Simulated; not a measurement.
Theory: DFT PBE, scalar-relativistic, plane waves, PAW. All cells share a 420 eV cutoff and Γ-centred k meshes spaced at most about 0.3 Å⁻¹ (about 0.25 or finer for metals, 2π included). No spin polarisation.

Each guess is relaxed in cell and atoms at zero pressure, on a coarse mesh first where it starts far from rest and then on a converged one. The steps can't lower the symmetry of the start, but it can rise. Energies are static (0 K, no zero-point motion).

Two unrelaxed guesses for Ga2SeS3:

A.

```cif
data_structure
_symmetry_space_group_name_H-M 'P4/mmm'
_symmetry_Int_Tables_number 123
_cell_length_a 4.1963
_cell_length_b 4.1963
_cell_length_c 8.9473
_cell_angle_alpha 90.000
_cell_angle_beta 90.000
_cell_angle_gamma 90.000
_cell_volume 157.55
loop_
_atom_site_label
_atom_site_type_symbol
_atom_site_symmetry_multiplicity
_atom_site_Wyckoff_symbol
_atom_site_fract_x
_atom_site_fract_y
_atom_site_fract_z
_atom_site_occupancy
Ga1 Ga 2 h 0.50000 0.50000 0.74937 1
Se1 Se 1 c 0.50000 0.50000 0.00000 1
S1 S 2 e 0.50000 0.00000 0.50000 1
S2 S 1 b 0.00000 0.00000 0.50000 1
```

B.

```cif
data_structure
_symmetry_space_group_name_H-M 'P-6m2'
_symmetry_Int_Tables_number 187
_cell_length_a 4.3044
_cell_length_b 4.3044
_cell_length_c 9.0649
_cell_angle_alpha 90.000
_cell_angle_beta 90.000
_cell_angle_gamma 120.000
_cell_volume 145.45
loop_
_atom_site_label
_atom_site_type_symbol
_atom_site_symmetry_multiplicity
_atom_site_Wyckoff_symbol
_atom_site_fract_x
_atom_site_fract_y
_atom_site_fract_z
_atom_site_occupancy
Ga1 Ga 2 h 0.33333 0.66667 0.24624 1
Se1 Se 1 e 0.66667 0.33333 0.00000 1
S1 S 1 f 0.66667 0.33333 0.50000 1
S2 S 1 a 0.00000 0.00000 0.00000 1
S3 S 1 b 0.00000 0.00000 0.50000 1
```

Question: Where do they end, and which end is lower?

Answer: A ends lower, by 275 meV/atom. A: P4/mmm at 26.3 Å³/atom → P4/mmm at 28.3 Å³/atom; B: P-6m2 at 24.2 Å³/atom → P-6m2 at 20.8 Å³/atom. The shortest distance is 2.36 Å (Ga–Se) in the end of A and 2.55 Å (Se–S and S–S) in the end of B. The end of A holds S–S nets (shortest 2.36 Å); in the end of B the shortest S–S distance is 2.55 Å, near bonding range too. End of A. Conventional cell: a = 4.726 Å, c = 7.610 Å. Ga has 1 Se at 2.36 Å, 4 S at 2.77 Å and 1 Ga at 2.90 Å; Se has 2 Ga at 2.36 Å; S on a site of symmetry mmm is surrounded by 2 S at 2.36 Å and 4 Ga at 2.77 Å; 1 more site not described. End of B. Conventional cell: a = 4.417 Å, c = 7.371 Å. Ga has 6 S at 3.04 Å, 3 S at 3.26 Å, 3 Se at 3.26 Å and 1 Ga at 3.30 Å; Se has 3 S at 2.55 Å and 6 Ga at 3.26 Å; S on its first site is surrounded by 3 S at 2.55 Å and 6 Ga at 3.04 Å; 2 more sites not described.

Ends held by symmetry can be saddle points. Neither end is the lowest form computed: that has space group R-3m (No. 166) and lies 50 meV/atom below the better end. Even the lowest of the cells shown lies +0.09 eV/atom against the elements. Some structure types and database cells were kept out of the candidates from the start, so a known form may be missing.
